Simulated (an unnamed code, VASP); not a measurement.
## TiO: VASP beside the unnamed code

The input POSCAR:

```
TiO
1.0
    3.0093900000      0.0000000000      0.0000000000
    0.0000000000      3.0093900000      0.0000000000
    0.0000000000      0.0000000000      3.6804200000
Ti O
1 1
Direct
    0.0000000000      0.0000000000      0.0000000000
    0.0000000000      0.0000000000      0.5000000000
```

INCAR.step1

```
SYSTEM = TiO
PREC = Accurate
ENCUT = 520
EDIFF = 1E-5
ISMEAR = -1
SIGMA = 0.05
LREAL = .False.
LASPH = .True.
NELM = 100
ALGO = Normal
ISIF = 2
LWAVE = .True.
LCHARG = .False.
NBANDS = 16
GGA = PE
```

Contents of INCAR.step2:

```
SYSTEM = TiO
PREC = Accurate
ENCUT = 520
EDIFF = 1E-7
ISMEAR = -1
SIGMA = 0.05
LREAL = .False.
LASPH = .True.
NELM = 100
ALGO = Normal
ISIF = 2
LWAVE = .False.
LCHARG = .False.
GGA = PE
LHFCALC = .True.
HFSCREEN = 0.2
AEXX = 0.1
PRECFOCK = Fast
NBANDS = 16
ISTART = 1
```

The input KPOINTS:

```
Automatic mesh
0
Gamma
  5 5 4
  0 0 0
```

input.yaml

```yaml
crystal:
  lattice:
    - [3.00939, 0.0, 0.0]
    - [0.0, 3.00939, 0.0]
    - [0.0, 0.0, 3.68042]
  atoms:
    - { symbol: Ti, position: [0.0, 0.0, 0.0] }
    - { symbol: O, position: [0.0, 0.0, 0.5] }
hamiltonian:
  xc: { exchange: pbe, correlation: pbe, exx: { coeff: 0.1, omega: 0.2 } }
  pseudopotentials: { kind: paw }
kpoints:
  mp_grid: { grid: [5, 5, 4] }
scf:
  occupations: { method: fermi_dirac, width: 0.05 }
output:
  forces: true
  stress: true
  eigenvalues: true
```

The cell was built by a generator and needn't be a form met in nature.

Alike in both runs: task single point; functional HSE(alpha, omega); k mesh 5 × 5 × 4; occupations fermi-dirac, width 0.05 eV; no spin polarisation.

|  | VASP | unnamed code |
| --- | --- | --- |
| version | VASP 6.6.1 | unnamed code |
| potentials or method | VASP PAW PBE potentials, release 64 (Ti_sv, O) | unnamed-code PAW |
| plane-wave cutoff (eV) | 520 | 420 |
| valence electrons in the cell | 18 | 18 |

The unnamed code gave:

| Item | Value |
| --- | --- |
| gap on the k mesh at the Fermi level (eV) | none |
| pressure (GPa) | -1.2 |
| largest component of the traceless stress (GPa) | 2.56 |

Problem. What did VASP give for the same quantities?

Solution. gap on the k mesh at the Fermi level (eV): none; pressure (GPa): -1.0; largest component of the traceless stress (GPa): 1.77.

A gap of «none» marks a metal or a gap that the smearing closes. With one functional, cell and mesh, what is left measures potentials, basis and numerics.

Caveats: the k mesh is coarse (spacing up to 0.43 Å⁻¹), so the values aren't converged, least of all with exact exchange; the PAW data sets were made with another functional, which shifts forces and pressure a little (VASP); the pressure holds a Pulay correction of +0.3 GPa for the finite cutoff (unnamed code); the PAW data sets come from PBE, with cores solved anew for the run's functional, which leaves a small shift of forces and pressure (unnamed code); the thresholds are loose for stress (unnamed code).

Time and hardware:

- unnamed code: 21 s of wall time on 1 thread of an Intel Xeon at 2.3 GHz, started by `dft run input.yaml --threads 1 --pin off --max-ram 3584MiB --backend cpu --events-out ev --progress --plain --runs-dir out`.

Each time is that of a single run on a shared host, so it is rough. A time includes anything else that the run computed. The unnamed code was a development build. These times show the scale of the cost.
